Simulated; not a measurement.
## Sn2Pb3S5: balancing the decomposition

Theory: DFT PBE, scalar-relativistic, plane waves, PAW. Settings: cutoff 420 eV, Γ-centred meshes spaced at most about 0.3 Å⁻¹, and about 0.25 Å⁻¹ or finer for metals (2π included), Gaussian smearing. No spin polarisation.

The zero of energy is the elements' standard structures at the same level; no fitted shifts are applied. The references include grey tin.

Temperature and zero-point effects are left out. For metals, differences of a few meV/atom aren't resolved. Weakly bound directions are ill-defined at this level, which has no dispersion term (SnS Pnma). Spin–orbit coupling, which can matter for Pb, is left out. The reference form of S is held partly by dispersion forces, which this level lacks.

A trial structure of Sn2Pb3S5 (reached from: Sn and Pb ordered on rock salt sites; relaxed: space group I4/mmm (No. 139), a = 4.207 Å, c = 29.750 Å) has a formation energy of -0.490 eV/atom. At its composition the lowest mixture among the elements and 8 reference phases computed alike (others may be missing) consists of these:

| phase | source | ΔE_f (eV/atom) |
| --- | --- | --- |
| PbS (Fm-3m) | COD | -0.550 |
| SnS (Pnma) | COD | -0.457 |

Q: Write the balanced decomposition and find its energy per atom, per formula unit and per mole of formula units.

A: Balancing Sn, Pb and S gives Sn2Pb3S5 → 3 PbS + 2 SnS. The left side holds 10 atoms, and the products take 6/10 (PbS) and 4/10 (SnS) of them. The mixture therefore lies at 6/10 × (-0.550) + 4/10 × (-0.457) = -0.513 eV/atom. The reaction energy is -0.513 − (-0.490) = -0.023 eV/atom. Times 10 atoms that is -0.230 eV per Sn2Pb3S5, and times 96.485 it is -22 kJ per mole of Sn2Pb3S5. Decomposition is downhill, so the trial structure is unstable against this mixture. A margin this small is within the errors of the functional.
